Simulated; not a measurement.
BaO in the h-MgO-type structure, relaxed with r2SCAN: 6 runs in a PAW code, each a construction of maximally localised Wannier functions. Space group P6_3/mmc (No. 194), hexagonal; conventional cell a = 4.537 Å, c = 5.579 Å, 24.86 Å³ an atom. Around Ba lie 5 O at 2.62–2.79 Å; around O lie 5 Ba at 2.62–2.79 Å. Note: simulated data, non-magnetic, for a generated structure that need not be the stable one.

```
Ba O
1.0
     4.53699    0.00000    0.00000
    -2.26850    3.92915    0.00000
     0.00000    0.00000    5.57930
Ba O
2 2
Direct
  0.33333 0.66667 0.25000
  0.66667 0.33333 0.75000
  0.66667 0.33333 0.25000
  0.33333 0.66667 0.75000
```

Windows count from the top of the filled bands; a dash means that no such window was set (without an outer window there is no disentanglement).

| functional | SCF mesh | trial orbitals | functions | mesh | window (eV) | frozen (eV) | Ω total (Å²) | Ω invariant (Å²) | largest spread (Å²) | least projectability | interpolation miss of the model's filled bands (eV, to the nearest computed level) |
| --- | --- | --- | --- | --- | --- | --- | --- | --- | --- | --- | --- |
| PBE | 6×6×4 | O s, O p | 8 | 6×6×2 | – | – | 10.98 | 10.34 | 1.43 | 0.78 | 0.117 |
| r2SCAN | 6×6×4 | O s, O p | 8 | 6×6×4 | – | – | 11.16 | 10.54 | 1.41 | 0.81 | 0.007 |
| r2SCAN | 6×6×4 | O p | 6 | 6×6×4 | – | – | 9.79 | 9.75 | 1.67 | 0.87 | 0.007 |
| HSE06 | 6×6×4 | O s, O p | 8 | 6×6×4 | – | – | 10.98 | 10.38 | 1.38 | 0.81 | – |

Q: Estimate from these rows what the further settings give.
```tsv
functional	SCF mesh	trial orbitals	functions	mesh	window (eV)	frozen (eV)
PBE	6×6×4	O s, O p	8	6×6×4	–	–
PBE	6×6×4	O p	6	6×6×4	–	–
```

A:
```csv
functional,SCF mesh,trial orbitals,functions,mesh,window (eV),frozen (eV),Ω total (Å²),Ω invariant (Å²),largest spread (Å²),least projectability,"interpolation miss of the model's filled bands (eV, to the nearest computed level)"
PBE,6×6×4,"O s, O p",8,6×6×4,–,–,11.69,11.09,1.48,0.78,0.009
PBE,6×6×4,O p,6,6×6×4,–,–,10.11,10.06,1.72,0.86,0.009
```

For O s, O p with PBE the spread goes 10.98 Å² (6×6×2), 11.69 Å² (6×6×4): finite differences on a coarse mesh understate it.

Spin-orbit coupling is left out.

Timing: 6 timed runs behind this (inputs of 4 atoms) took 2.2 s to 3.4 min of wall time each (median 3.7 s), on 4 threads of AMD EPYC 7B13 (Zen 3). Launch command: `dft run input.yaml --threads 4 --pin off --max-ram 3686MiB --backend cpu --events-out ev --progress --plain --runs-dir out`. The hosts were shared with other jobs. The program was a development build.
